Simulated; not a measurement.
Method: DFT PBE, scalar-relativistic, plane waves, PAW. All cells share a 420 eV cutoff and Γ-centred k meshes spaced at most about 0.3 Å⁻¹ (about 0.25 or finer for metals, 2π included). No spin polarisation in the final relaxations.

Each of these unrelaxed guesses is relaxed in cell and atoms within its symmetry. A guess keeps its type if space group and coordination stay and the shape of the cell changes little (axis ratios within about 15 %, angles within 6°); the volume may change.

1. IrRh2

```
CELL_PARAMETERS angstrom
2.69113 0.00000 0.00000
-1.34557 2.33059 0.00000
0.00000 0.00000 6.59190
ATOMIC_POSITIONS crystal
Ir 0.00000 0.00000 0.50000
Rh 0.66667 0.33333 0.83333
Rh 0.33333 0.66667 0.16667
```

2. Sc5Al

```
CELL_PARAMETERS angstrom
2.94068 0.00000 0.00000
-1.47034 2.54670 0.00000
0.00000 0.00000 14.40633
ATOMIC_POSITIONS crystal
Sc 0.00000 0.00000 0.00000
Sc 0.33333 0.66667 0.83333
Sc 0.66667 0.33333 0.66667
Sc 0.33333 0.66667 0.33333
Sc 0.66667 0.33333 0.16667
Al 0.00000 0.00000 0.50000
```

3. Ti2GeSe (collinear spin from parallel moments)

```
CELL_PARAMETERS angstrom
3.59002 0.00000 0.00000
-1.79501 3.10905 0.00000
0.00000 0.00000 7.27419
ATOMIC_POSITIONS crystal
Ti 0.00000 0.00000 0.75210
Ti 0.00000 0.00000 0.24790
Ge 0.00000 0.00000 0.00000
Se 0.00000 0.00000 0.50000
```

4. InSbSeS2

```
CELL_PARAMETERS angstrom
4.82967 0.00000 0.00000
0.00000 4.82967 0.00000
0.00000 0.00000 4.84021
ATOMIC_POSITIONS crystal
In 0.50000 0.50000 0.50000
Sb 0.00000 0.00000 0.00000
Se 0.50000 0.50000 0.00000
S 0.50000 0.00000 0.50000
S 0.00000 0.50000 0.50000
```

Question: Which keep their type?

Answer: Guesses 1, 2 and 4 keep their type.

```
guess  kept  start group  end group  V start (Å³/atom)  V end  b/a and c/a, end over start  nearest neighbours start  nearest neighbours end
    1   yes        P-3m1      P-3m1               13.8   14.2                   1.00, 1.00              Ir 12, Rh 12            Ir 12, Rh 12
    2   yes        P-3m1      P-3m1               18.0   23.4                   1.00, 0.97              Al 12, Sc 12            Al 12, Sc 12
    3    no       P6/mmm     P6/mmm               20.3   19.9                   1.00, 1.66          Ge 2, Se 2, Ti 2        Ge 2, Se 2, Ti 2
    4   yes       P4/mmm     P4/mmm               22.6   25.9                   1.00, 1.08    In 6, S 2, Sb 12, Se 2  In 6, S 2, Sb 12, Se 2
```

Neighbours count within 15 % of an atom's shortest distance; end groups are read at 0.02 Å (0.05 Å in metals).

These runs have no spin–orbit coupling, which can matter for Ir and Sb. Cells relaxed within their symmetry can be saddle points.

Time and hardware: 4 of the runs behind this (PBE cell relaxation; inputs of 3 to 6 atoms) took 86 s to 2.2 min of wall time each, on one thread of various Arm Neoverse and Intel Xeon processors. Launch command: `dft run input.yaml --threads 1 --pin off --max-ram 2560MiB --backend cpu --events-out ev --progress --plain --runs-dir out`. The hosts were shared, so the times are rough. The program was a development build.
